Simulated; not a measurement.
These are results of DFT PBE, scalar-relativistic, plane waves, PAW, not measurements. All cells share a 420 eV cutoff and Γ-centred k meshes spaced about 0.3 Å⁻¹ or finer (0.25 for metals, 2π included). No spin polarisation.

All energies are static (0 K, no zero-point motion).

Two forms of LiZnF3 were relaxed alike.

1.

Space group P4/mmm (No. 123). a = 4.134 Å, b = 4.134 Å, c = 3.969 Å, α = 90.00°, β = 90.00°, γ = 90.00°
```json
{"atom": "Li", "site": "1a", "symmetry": "4/mmm", "x": "0.0000", "y": "0.0000", "z": "0.0000"}
{"atom": "Zn", "site": "1c", "symmetry": "4/mmm", "x": "0.5000", "y": "0.5000", "z": "0.0000"}
{"atom": "F", "site": "2f", "symmetry": "mmm.", "x": "0.0000", "y": "0.5000", "z": "0.0000"}
{"atom": "F", "site": "1d", "symmetry": "4/mmm", "x": "0.5000", "y": "0.5000", "z": "0.5000"}
```

2.

Space group R-3c:H (No. 167). a = 5.241 Å, b = 5.241 Å, c = 14.174 Å, α = 90.00°, β = 90.00°, γ = 120.00°
```
atom  site  symmetry       x       y       z
  Li    6a        32  0.3333  0.6667  0.4167
  Zn    6b       -3. 0.0000  0.0000  0.5000
   F   18e        .2  0.6872  0.0206  0.4167
```

Question: Which is lower in energy, and by how much?

Answer: Cell 2 is lower, by 114 meV/atom. Cell 1 has space group P4/mmm (No. 123), 13.6 Å³/atom and a gap of 3.33 eV on its mesh; cell 2 has space group R-3c (No. 167), 11.2 Å³/atom and a gap of 4.21 eV. Counting F atoms around Li and Zn (those within 1.25 times the shortest such distance or 1.15 times the sum of covalent radii), cell 1 has Li 4, Zn 6 and cell 2 has Li 3, Zn 6. The denser one is the lower, and pressure would at first widen the difference. Both come from trial cells of a structure search.

Kohn–Sham gaps at this level usually fall short of measured ones. Cell 2 has imaginary phonons (to 132i cm⁻¹), so it is a saddle point at this level. A kick in its own cell came back all the same. Other cells relaxed within their symmetry can be saddle points.

Wall-clock times, where recorded: PBE cell relaxation (2 runs, 5 to 10 atoms), 21 to 38 s each on one thread; PBE phonon run, 14 min on 3 threads. They ran on Arm Neoverse V2. Launch command of the longest: `dft run input.yaml --threads 3 --pin off --max-ram 7680MiB --backend cpu --events-out ev --progress --plain --runs-dir out`. The times give a sense of scale, and aren't a controlled comparison. The hosts were shared, so the times are rough. The program was a development build.
